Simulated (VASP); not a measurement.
Input of a VASP 6.6.1 run:

The input INCAR:

```
PREC = Accurate
ENCUT = 520
EDIFF = 1E-7
ISMEAR = 0
SIGMA = 0.03
LREAL = F
LASPH = T
NELM = 120
ALGO = Normal
ISIF = 3
LWAVE = F
LCHARG = F
GGA = PE
IBRION = 2
NSW = 60
EDIFFG = -0.005
POTIM = 0.3
KPAR = 4
```

Contents of KPOINTS:

```
regular mesh
0
Gamma
  12 12 12
```

POSCAR

```
Mg2ZnO3                                 
1.0
   -1.5143265279      1.5143265279      6.4102646952
    1.5143265279     -1.5143265279      6.4102646952
    1.5143265279      1.5143265279     -6.4102646952
  Mg              Zn              O             
     2     1     3
Direct
     0.3343402494740235    0.3343402494740235    0.0000000000000000
     0.6656597505259765    0.6656597505259765    1.0000000000000000
     1.0000000000000000    1.0000000000000000    1.0000000000000000
     0.8314888751804401    0.8314888751804401    0.0000000000000000
     0.1685111248195598    0.1685111248195598    0.0000000000000000
     0.5000000000000000    0.5000000000000000    1.0000000000000000
```

Potentials or basis: VASP PAW PBE potentials, release 64 (Mg, Zn, O).

Launch:

```bash
$ cat potpaw_PBE.64/Mg/POTCAR potpaw_PBE.64/Zn/POTCAR potpaw_PBE.64/O/POTCAR > POTCAR
$ mpirun -np 4 vasp_std > vasp.out
```

**Question.** Estimate the band gap on the k mesh.

**Answer.** 2.23 eV, indirect (least direct gap 3.11 eV).

Final structure:
```cif
data_structure
_symmetry_space_group_name_H-M 'P 1'
_symmetry_Int_Tables_number 1
_cell_length_a 6.7581
_cell_length_b 6.7581
_cell_length_c 6.7581
_cell_angle_alpha 154.101
_cell_angle_beta 154.101
_cell_angle_gamma 36.953
_cell_volume 58.80
loop_
_atom_site_label
_atom_site_type_symbol
_atom_site_fract_x
_atom_site_fract_y
_atom_site_fract_z
_atom_site_occupancy
Mg1 Mg 0.33433 0.33433 0.00000 1
Mg2 Mg 0.66567 0.66567 0.00000 1
Zn1 Zn 0.00000 0.00000 0.00000 1
O1 O 0.83148 0.83148 0.00000 1
O2 O 0.16852 0.16852 0.00000 1
O3 O 0.50000 0.50000 0.00000 1
```

A k mesh can miss the band edges. Expect the measured gap to be larger: semilocal functionals such as PBE lack the derivative discontinuity.

Timing: the PBE cell relaxation behind this (6 atoms in its input) took 2.6 min of wall time on 4 MPI ranks of Intel Xeon Platinum 8488C (Sapphire Rapids). The host was shared with other jobs.
